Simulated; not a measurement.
Method: DFT PBE, scalar-relativistic, plane waves, PAW.

Levels along Γ–X–U | K–Γ–L–W–X, in eV from a zero inside the gap, sorted by energy at each point. Points in fractions of the primitive reciprocal vectors: Γ (0.000 0.000 0.000), X (0.500 0.000 0.500), U (0.625 0.250 0.625), K (0.375 0.375 0.750), L (0.500 0.500 0.500), W (0.500 0.250 0.750).
| point | k (1/Å, with 2π) | band 5 | band 6 | band 7 | band 8 |
| --- | --- | --- | --- | --- | --- |
| Γ | 0.000 | -3.60 | 5.97 | 5.97 | 5.97 |
| - | 0.158 | -3.51 | 5.78 | 5.86 | 5.99 |
| - | 0.315 | -3.26 | 5.10 | 5.34 | 6.09 |
| - | 0.472 | -2.90 | 4.28 | 4.84 | 6.28 |
| - | 0.630 | -2.54 | 3.72 | 4.38 | 6.57 |
| - | 0.787 | -2.29 | 3.51 | 4.03 | 6.99 |
| - | 0.945 | -2.16 | 3.57 | 3.81 | 7.50 |
| X | 1.102 | -2.12 | 3.65 | 3.74 | 7.86 |
| - | 1.158 | -2.12 | 3.64 | 3.73 | 7.70 |
| - | 1.214 | -2.10 | 3.64 | 3.72 | 7.42 |
| - | 1.269 | -2.07 | 3.63 | 3.69 | 7.17 |
| - | 1.325 | -2.03 | 3.63 | 3.64 | 6.99 |
| - | 1.381 | -1.98 | 3.56 | 3.62 | 6.83 |
| - | 1.436 | -1.94 | 3.45 | 3.62 | 6.64 |
| U | 1.492 | -1.89 | 3.32 | 3.63 | 6.46 |
| K | 1.492 | -1.89 | 3.32 | 3.63 | 6.46 |
| - | 1.659 | -1.81 | 2.93 | 3.69 | 6.08 |
| - | 1.826 | -1.95 | 2.86 | 3.86 | 5.92 |
| - | 1.993 | -2.31 | 3.23 | 4.18 | 5.99 |
| - | 2.160 | -2.78 | 3.97 | 4.63 | 6.27 |
| - | 2.327 | -3.21 | 4.88 | 5.20 | 6.24 |
| - | 2.494 | -3.50 | 5.72 | 5.73 | 6.04 |
| Γ | 2.661 | -3.60 | 5.97 | 5.97 | 5.97 |
| - | 2.797 | -3.53 | 5.71 | 6.00 | 6.00 |
| - | 2.934 | -3.33 | 4.97 | 6.05 | 6.06 |
| - | 3.070 | -3.02 | 4.09 | 6.00 | 6.00 |
| - | 3.207 | -2.62 | 3.23 | 5.80 | 5.80 |
| - | 3.343 | -2.21 | 2.47 | 5.59 | 5.59 |
| - | 3.479 | -1.86 | 1.93 | 5.44 | 5.44 |
| L | 3.616 | -1.72 | 1.72 | 5.39 | 5.39 |
| - | 3.727 | -1.72 | 1.78 | 5.21 | 5.43 |
| - | 3.838 | -1.74 | 1.96 | 4.82 | 5.55 |
| - | 3.950 | -1.77 | 2.25 | 4.42 | 5.70 |
| - | 4.061 | -1.80 | 2.63 | 4.08 | 5.79 |
| - | 4.172 | -1.83 | 3.04 | 3.82 | 5.68 |
| - | 4.284 | -1.84 | 3.43 | 3.66 | 5.42 |
| W | 4.395 | -1.85 | 3.61 | 3.61 | 5.26 |
| - | 4.474 | -1.87 | 3.60 | 3.62 | 5.33 |
| - | 4.553 | -1.91 | 3.61 | 3.64 | 5.54 |
| - | 4.631 | -1.96 | 3.62 | 3.66 | 5.88 |
| - | 4.710 | -2.02 | 3.62 | 3.69 | 6.32 |
| - | 4.789 | -2.07 | 3.64 | 3.71 | 6.85 |
| - | 4.867 | -2.11 | 3.64 | 3.73 | 7.43 |
| X | 4.946 | -2.12 | 3.65 | 3.74 | 7.86 |

The cell has space group Fm-3m, 2 atoms and 10 electrons in the valence of the PAW potentials, and holds 2 elements, among them K; it is relaxed at this level.

Cutoff 420 eV, k mesh 8×8×8. No spin polarisation.

Question: Which material gives these bands?

Answer: KH, conventional cell a = 5.700 Å (cubic). Other compounds weren't ruled out.

The cell was reached from a generator's guess, though it ends in a space group that the Crystallography Open Database lists for this formula.

Wall-clock times with 2 atoms in the input, where recorded: PBE cell relaxation, 2.8 s; PBE single point, 7.2 s. They ran on one thread of Arm Neoverse V1. Launch command: `dft run input.yaml --threads 1 --pin off --max-ram 2560MiB --backend cpu --events-out ev --progress --plain --runs-dir out`. Each time covers all that its run computed. The hosts were shared with other jobs. The program was a development build.
